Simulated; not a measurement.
# Notes on BiAuSe

```xyz
12
Lattice="8.0013 0.0075 -0.0285 0.0089 9.3716 -0.0832 -0.0139 -0.0339 3.8658" Properties=species:S:1:pos:R:3 pbc="T T T"
Bi    0.9735    1.3282    0.9556
Bi    6.9818    8.1556    2.7481
Bi    5.1086    3.4625    0.9502
Bi    2.9246    5.8357    2.9018
Au    3.8270    7.7323    0.8649
Au    4.1356    1.6794    2.9316
Au    7.8189    6.3858    0.9499
Au    0.1339    3.0059    2.8600
Se    6.5850    0.4129    0.9345
Se    1.2882    9.0230    2.8022
Se    2.5976    4.3877    0.9890
Se    5.3349    4.9863    2.7743
```

Single point with r2SCAN, no spin polarisation. Cutoff 500 eV, PAW datasets, 3×2×5 (shifted by 0, 0, 0.5 steps) k mesh, gaussian filling (width 0.0127 eV).

Problem. Metal or insulator? Give the gap.

Solution. The gap on the k mesh is 0.22 eV; the mesh may miss the band edges, so the true gap of this level can be smaller.

Problem. What does the stress say?

Solution. The pressure is 22.1 GPa (compression positive), so with the atoms held at these fractions the cell would first expand; the forces are large, so a full relaxation may end otherwise. The principal stresses 13.2, 22.0, 31.0 GPa differ, so its shape would change too.

Problem. Is it stable against the elements?

Solution. 0.65 eV an atom against the elements' usual phases (free molecules for gases, crystals otherwise, with no correction for O₂ or N₂), so at this geometry it isn't bound against them. Relaxing would lower it.

Problem. What is the character of the valence top and the conduction bottom?

Solution. Within 0.7 eV of the edges, the states project mainly on Au s (34 %), Se p (31 %) and Bi p (15 %) below the gap and on Bi p (50 %) and Se p (21 %) above it.

Origin: a cell with some sites substituted, so it need not be a known compound. Caveats: an odd or shifted mesh can miss the band edges, so this level's true gap may be smaller; no spin-orbit coupling, which can shift this gap by tenths of an eV; atoms or cell far from equilibrium.

Run time: the run behind this (12 atoms in its input) took 4.5 min on 2 threads (processor not recorded). The program was a development build.
